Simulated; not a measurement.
One element of this relaxed crystal is hidden as X:

```
cell (Å)
  0.000 3.441 3.441
  3.441 0.000 3.441
  3.441 3.441 0.000
  X 0.2500 0.2500 0.2500
  X 0.7500 0.7500 0.7500
  Au 0.0000 0.0000 0.0000
```

All-electron LAPW under PBE, scalar-relativistic and without spin polarisation, finds it within 0.04 GPa of zero pressure, with a formation energy of 0.06 eV/atom from the elements, no gap. The structure needn't be the ground state.

Task: Which element is X?

Result: Sb, which makes the crystal Sb₂Au. Neighbours weren't tried against these numbers.

Of two timed runs behind this (inputs of 3 atoms), the shorter needed 7.8 s of wall time and the longer 60 s, on one thread of Intel Xeon Platinum 8259CL (Skylake/Cascade Lake). The hosts were shared, and the program was a development build.
